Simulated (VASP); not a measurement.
# GaSbH2 in VASP: further runs

Runs on GaSbH2. Level: PBE+D3(BJ). Tasks: single point, relaxation of the atoms.

Program: VASP 6.6.1. These are calculated values, not measurements. Logs are shortened: lines on timing, memory, paths and dates and some standing lists are left out, and cuts for length are marked.

## Step 1: The undisturbed slab

The cell holds a slab with vacuum, 4 atoms: a = 4.370 Å, b = 4.370 Å, c = 32.000 Å, α = 90.00°, β = 90.00°, γ = 120.00°.

The cell was built by a generator and needn't be a form met in nature.

## Step 2: Single point, PBE+D3(BJ) (biaxial strain -0.040, atoms relaxed)

File INCAR:

```
SYSTEM = GaSbH2
  PREC = Accurate
  ENCUT = 520
  EDIFF = 1E-6
  ISMEAR = 0
  SIGMA = 0.02
  LREAL = .FALSE.
  LASPH = .TRUE.
  NELM = 100
  ALGO = Fast
  ISIF = 2
  LWAVE = .FALSE.
  LCHARG = .FALSE.
  LDIPOL = .TRUE.
  IDIPOL = 3
  DIPOL = 0.5 0.5 0.499
  GGA = PE
  IVDW = 12
  NBANDS = 18
```

File KPOINTS:

```
Automatic mesh
0
G
  9 9 1
  0 0 0
```

File POSCAR:

```
GaSbH2
1.0
    4.1954524016      0.0000000000      0.0000000000
   -2.0977262008      3.6333683602      0.0000000000
    0.0000000000      0.0000000000     32.0000000000
Ga Sb H
1 1 2
Direct
    0.3333333333      0.6666666667      0.5140962746
    0.6666666667      0.3333333333      0.4855513354
    0.3333333333      0.6666666667      0.5627907451
    0.6666666667      0.3333333333      0.4322491448
```

Potentials or basis: VASP PAW PBE potentials, release 64 (Ga_d, Sb, H).

Run with:

```sh
> cat potpaw_PBE.64/Ga_d/POTCAR potpaw_PBE.64/Sb/POTCAR potpaw_PBE.64/H/POTCAR > POTCAR
> mpirun -np 1 vasp_std > vasp.out
```

OUTCAR:

```text
SYSTEM = GaSbH2
   PREC = Accurate
   ENCUT = 520
   EDIFF = 1E-6
   ISMEAR = 0
   LREAL = .FALSE.
   LASPH = .TRUE.
   NELM = 100
   ISIF = 2
   GGA = PE
   IVDW = 12
 IVDW          = 12

 ion  position               nearest neighbor table
   1  0.333  0.667  0.514-   3 1.56   2 2.59   2 2.59   2 2.59
   2  0.667  0.333  0.486-   4 1.71   1 2.59   1 2.59   1 2.59
   3  0.333  0.667  0.563-   1 1.56
   4  0.667  0.333  0.432-   2 1.71

  LATTYP: Found a hexagonal cell.
 ALAT       =     4.1954524016
 C/A-ratio  =     7.6273061727

  Lattice vectors:

 A1 = (   4.1954524016,   0.0000000000,   0.0000000000)
 A2 = (  -2.0977262008,   3.6333683602,   0.0000000000)
 A3 = (   0.0000000000,   0.0000000000,  32.0000000000)

Analysis of symmetry for initial positions (statically):
=====================================================================
 Subroutine PRICEL returns:
 Original cell was already a primitive cell.

 Routine SETGRP: Setting up the symmetry group for a
 hexagonal supercell.

 Subroutine GETGRP returns: Found  6 space group operations
 (whereof  6 operations were pure point group operations)
 out of a pool of 24 trial point group operations.

The static configuration has the point symmetry C_3v.

Analysis of symmetry for dynamics (positions and initial velocities):
=====================================================================
 Subroutine PRICEL returns:
 Original cell was already a primitive cell.

 Routine SETGRP: Setting up the symmetry group for a
 hexagonal supercell.

 Subroutine GETGRP returns: Found  6 space group operations
 (whereof  6 operations were pure point group operations)
 out of a pool of 24 trial point group operations.

The dynamic configuration has the point symmetry C_3v.

 Subroutine INISYM returns: Found  6 space group operations
 (whereof  6 operations are pure point group operations),
 and found     1 'primitive' translations

----------------------------------------------------------------------------------------

                                     Primitive cell

  volume of cell :     487.7960

  direct lattice vectors                    reciprocal lattice vectors
     4.195452402  0.000000000  0.000000000     0.238353318  0.137613352  0.000000000
    -2.097726201  3.633368360  0.000000000     0.000000000  0.275226704  0.000000000
     0.000000000  0.000000000 32.000000000     0.000000000  0.000000000  0.031250000

  length of vectors
     4.195452402  4.195452402 32.000000000     0.275226704  0.275226704  0.031250000

  position of ions in fractional coordinates (direct lattice)
     0.333333333  0.666666667  0.514096275
     0.666666667  0.333333333  0.485551335
     0.333333333  0.666666667  0.562790745
     0.666666667  0.333333333  0.432249145

  ion indices of the primitive-cell ions
   primitive index   ion index
                 1           1
                 2           2
                 3           3
                 4           4

----------------------------------------------------------------------------------------

 KPOINTS: Automatic mesh

Automatic generation of k-mesh.
 Grid dimensions read from file:
 generate k-points for:    9    9    1

 Generating k-lattice:

  Cartesian coordinates                     Fractional coordinates (reciprocal lattice)
     0.026483702  0.015290372  0.000000000     0.111111111  0.000000000  0.000000000
     0.000000000  0.030580745  0.000000000     0.000000000  0.111111111  0.000000000
     0.000000000  0.000000000  0.031250000     0.000000000  0.000000000  1.000000000

  Length of vectors
     0.030580745  0.030580745  0.031250000

  Shift w.r.t. Gamma in fractional coordinates (k-lattice)
     0.000000000  0.000000000  0.000000000

 Subroutine IBZKPT returns following result:
 ===========================================

 Found     12 irreducible k-points:

 Following reciprocal coordinates:
            Coordinates               Weight
  0.000000  0.000000  0.000000      1.000000
  0.111111  0.000000  0.000000      6.000000
  0.222222  0.000000  0.000000      6.000000
  0.333333  0.000000  0.000000      6.000000
  0.444444  0.000000  0.000000      6.000000
  0.111111  0.111111  0.000000      6.000000
  0.222222  0.111111  0.000000     12.000000
  0.333333  0.111111  0.000000     12.000000
  0.444444  0.111111  0.000000      6.000000
  0.222222  0.222222  0.000000      6.000000
  0.333333  0.222222  0.000000     12.000000
  0.333333  0.333333  0.000000      2.000000
   k-points           NKPTS =     12   k-points in BZ     NKDIM =     12   number of bands    NBANDS=     18
   number of dos      NEDOS =    301   number of ions     NIONS =      4
   total plane-waves  NPLWV = 245760
   dimension x,y,z NGX =    32 NGY =   32 NGZ =  240
   dimension x,y,z NGXF=    64 NGYF=   64 NGZF=  480
   ions per type =               1   1   2
   NGX,Y,Z   is equivalent  to a cutoff of  12.68, 12.68, 12.47 a.u.
   NGXF,Y,Z  is equivalent  to a cutoff of  25.36, 25.36, 24.94 a.u.
 SYSTEM =  GaSbH2
   PREC   = accura    normal or accurate (medium, high low for compatibility)
   ISTART =      0    job   : 0-new  1-cont  2-samecut
   ICHARG =      2    charge: 1-file 2-atom 10-const
   ISPIN  =      1    spin polarized calculation?
   LNONCOLLINEAR =      F non collinear calculations
   LSORBIT =      F    spin-orbit coupling
   LASPH  =      T    aspherical Exc in radial PAW
   ENCUT  =  520.0 eV  38.22 Ry    6.18 a.u.   7.80  7.80 59.50*2*pi/ulx,y,z
   NELM   =    100;   NELMIN=  2; NELMDL= -5     # of ELM steps
   EDIFF  = 0.1E-05   stopping-criterion for ELM
   LREAL  =      F    real-space projection
   EDIFFG = 0.1E-04   stopping-criterion for IOM
   NSW    =      0    number of steps for IOM
   IBRION =     -1    ionic relax: 0-MD 1-quasi-New 2-CG
   NFREE  =      0    steps in history (QN), initial steepest desc. (CG)
   ISIF   =      2    stress and relaxation
   ISYM   =      2    0-nonsym 1-usesym 2-fastsym
   POTIM  = 0.5000    time-step for ionic-motion
   TEBEG  =    0.0;   TEEND  =   0.0 temperature during run
   PSTRESS=    0.0 pullay stress
   NELECT =      20.0000    total number of electrons
   NUPDOWN=      -1.0000    fix difference up-down
   EMIN   =  10.00;   EMAX   =-10.00  energy-range for DOS
   EFERMI =   0.00;   METHOD = LEGACY
   ISMEAR =     0;   SIGMA  =   0.02  broadening in eV -4-tet -1-fermi 0-gaus
   EFERMI_NEDOS =   21; number of points for ismear=-14 and -15
   IALGO  =     68    algorithm
   IMIX   =      4    mixing-type and parameters
     AMIX     =   0.40;   BMIX     =  1.00
     AMIX_MAG =   1.60;   BMIX_MAG =  1.00
  volume/ion in A,a.u.               =     121.95       822.95
  Fermi-wavevector in a.u.,A,eV,Ry     =   0.564511  1.066770  4.335799  0.318672
  Thomas-Fermi vector in A             =   1.602101
   LORBIT       =      0    0 simple, 1 ext, 2 COOP (PROOUT), +10 PAW based schemes
   GGA     = PE    functional components
   LHFCALC =     F    Hartree Fock is set to
   AEXX    =    0.0000 exact exchange contribution
   IVDW    =    12    specifies the selected vdW correction
   LEPSILON=     F    determine dielectric tensor
   LRPA    =     F    only Hartree local field effects (RPA)
 non-spin polarized calculation
 RMM-DIIS sequential band-by-band and
 Gauss-broadening in eV      SIGMA  =   0.02
  energy-cutoff  :      520.00
  volume of cell :      487.80
 maximum number of plane-waves:     13182
 NGX is ok and might be reduce to    32
   NGX = 15   NGY = 15   NGZ =119

 dipolmoment           0.000000      0.000000     -0.000001 electrons x Angstroem

 number of electron      19.9999995 magnetization

 dipolmoment           0.000000      0.000000      0.080029 electrons x Angstroem

 Free energy of the ion-electron system (eV)
  ---------------------------------------------------
  ext. energy  EPLUGINS =         0.00000000
  ---------------------------------------------------
  free energy    TOTEN  =       -13.23161750 eV

  energy without entropy =      -13.23161750  energy(sigma->0) =      -13.23161750

 E-fermi :  -3.4120     XC(G=0):  -1.6334

 val. band max:       -3.5353681176   @ k =   0.0000   0.0000   0.0000
 cond. band min:      -1.7923809393   @ k =   0.0000   0.0000   0.0000
 fundamental gap:      1.7429871783
 Fermi energy:        -3.4120335853

 k-point     1 :       0.0000    0.0000    0.0000
  band No.  band energies     occupation
      1     -18.0593      2.00000
      2     -18.0593      2.00000
      3     -18.0486      2.00000
      4     -17.9337      2.00000
      5     -17.9337      2.00000
      6     -14.4621      2.00000
[... 10 lines left out ...]
     17       1.3777      0.00000
     18       1.8099      0.00000

 k-point     2 :       0.1111    0.0000    0.0000
  band No.  band energies     occupation
      1     -18.0669      2.00000
      2     -18.0566      2.00000
      3     -18.0423      2.00000
      4     -17.9359      2.00000
      5     -17.9343      2.00000
      6     -14.3482      2.00000
[... 10 lines left out ...]
     17       1.4889      0.00000
     18       1.8922      0.00000

 k-point     3 :       0.2222    0.0000    0.0000
  band No.  band energies     occupation
      1     -18.0788      2.00000
      2     -18.0497      2.00000
      3     -18.0337      2.00000
      4     -17.9413      2.00000
      5     -17.9358      2.00000
      6     -14.0219      2.00000
[... 160 lines left out ...]
 k-point    11 :       0.3333    0.2222    0.0000
  band No.  band energies     occupation
      1     -18.0948      2.00000
      2     -18.0376      2.00000
      3     -18.0224      2.00000
      4     -17.9486      2.00000
      5     -17.9423      2.00000
      6     -12.9328      2.00000
[... 10 lines left out ...]
     17       3.6713      0.00000
     18       3.9702      0.00000

 k-point    12 :       0.3333    0.3333    0.0000
  band No.  band energies     occupation
      1     -18.0950      2.00000
      2     -18.0369      2.00000
      3     -18.0223      2.00000
      4     -17.9469      2.00000
      5     -17.9450      2.00000
      6     -12.7904      2.00000
[... 10 lines left out ...]
     17       3.7978      0.00000
     18       3.8114      0.00000

------------------------ aborting loop because EDIFF is reached ----------------------------------------

 vacuum level on the upper side and lower side of the slab       (xc-potential included)         0.461        -0.473

 Edisp (eV)   -0.40258

 E8    (eV) :    -0.1844

  FORCE on cell =-STRESS in cart. coord.  units (eV):
  Direction    XX          YY          ZZ          XY          YZ          ZX
  --------------------------------------------------------------------------------------
  -------------------------------------------------------------------------------------
  Total       1.94669     1.94669     0.12683    -0.00000     0.00000    -0.00000
  in kB       6.39396     6.39396     0.41658    -0.00000     0.00000    -0.00000
  external pressure =        4.40 kB  Pullay stress =        0.00 kB

 VOLUME and BASIS-vectors are now :
 -----------------------------------------------------------------------------
  energy-cutoff  :      520.00
  volume of cell :      487.80
      direct lattice vectors                 reciprocal lattice vectors
     4.195452402  0.000000000  0.000000000     0.238353318  0.137613352  0.000000000
    -2.097726201  3.633368360  0.000000000     0.000000000  0.275226704  0.000000000
     0.000000000  0.000000000 32.000000000     0.000000000  0.000000000  0.031250000

 POSITION                                       TOTAL-FORCE (eV/Angst)
 -----------------------------------------------------------------------------------
     -0.00000      2.42225     16.45108        -0.000000      0.000000      0.026289
      2.09773      1.21112     15.53764         0.000000     -0.000000      0.106377
     -0.00000      2.42225     18.00930         0.000000      0.000000     -0.023559
      2.09773      1.21112     13.83197         0.000000     -0.000000     -0.109107
 -----------------------------------------------------------------------------------
    total drift:                                0.000004     -0.000002      0.000182

  FREE ENERGIE OF THE ION-ELECTRON SYSTEM (eV)
  ---------------------------------------------------
  free  energy   TOTEN  =       -13.6341974950 eV

  energy  without entropy=      -13.6341974950  energy(sigma->0) =      -13.63419749

 vacuum level on the upper side and lower side of the slab         1.621         0.671
```

Wall time 10 min (1 thread of AMD EPYC 7R43 (Zen 3), shared host); peak memory 0.59 GiB.

Results:

| Property | Result |
| --- | --- |
| Free energy | -13.6342 eV |
| Largest force | 0.109 eV/Å |
| Band gap on the k mesh | 1.74 eV, direct |
| Dispersion energy per atom | -0.101 eV |

Forces on the atoms (eV/Å):
```
Ga   0.000  0.000  0.026
Sb   0.000  0.000  0.106
H    0.000  0.000 -0.024
H    0.000  0.000 -0.109
```

Levels at points of the mesh, in eV from the valence-band top:
```
           k point  band 6  band 7  band 8  band 9  band 10  band 11  band 12  band 13  band 14  band 15
(0.00, 0.00, 0.00)  -10.93   -6.01   -2.72    0.00     0.00     1.74     2.95     4.12     4.12     4.16
```

Caveat: spin-orbit coupling is left out, which moves the levels of the heavy elements.

[end of part 1 of 2]
